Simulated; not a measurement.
Free-standing sheet of Zr2CO2 (a trial structure of the M2XT2 hcp type), cell area 8.842 Å²:

```
CELL_PARAMETERS angstrom
3.19535 0.00000 0.00000
-1.59768 2.76726 0.00000
0.00000 0.00000 34.00000
ATOMIC_POSITIONS crystal
Zr 0.33333 0.66667 0.54346
Zr 0.66667 0.33333 0.45654
C 0.00000 0.00000 0.50000
O 0.00000 0.00000 0.57519
O 0.00000 0.00000 0.42481
```

Level of theory: DFT PBE+D3(BJ), scalar-relativistic, plane waves, PAW. Plane waves to 420 eV, a k mesh through Γ of 12×12×1 on the computed 5-atom cell and Gaussian smearing (0.02 eV); no spin polarisation. No periodic images along c.

In an external field along +c, atoms held, its energy changes by -6.021 meV a cell at +0.2 V/Å and by -6.021 meV at −0.2 V/Å.

Question: What dipole and polarisability along c does the sheet have?

Answer: ΔE = −pF − αF²/2. The odd part gives p = −[ΔE(+F) − ΔE(−F)]/(2F) = 0.0000 e·Å a cell (none within the accuracy). The even part gives α = −[ΔE(+F) + ΔE(−F)]/F² = 0.3010 e·Å²/V.

Question: What thickness does that polarisability stand for?

Answer: α/(ε0·A) = 0.3010 × 180.95/8.842 = 6.16 Å. For a slab of thickness t and dielectric constant ε this equals t(1 − 1/ε), so it is the thickness over which the sheet would screen the field wholly.

Question: Predict the energy change at +0.35 V/Å.

Answer: −p·0.35 − α·0.35²/2 = -18.44 meV; the calculation gives -18.44 meV, so the response is still linear.

Run times: 4 timed runs behind this (PBE+D3(BJ) single point; inputs of 5 atoms) took 30 to 67 s of wall time each, on one thread (processor not recorded). The program was a development build.
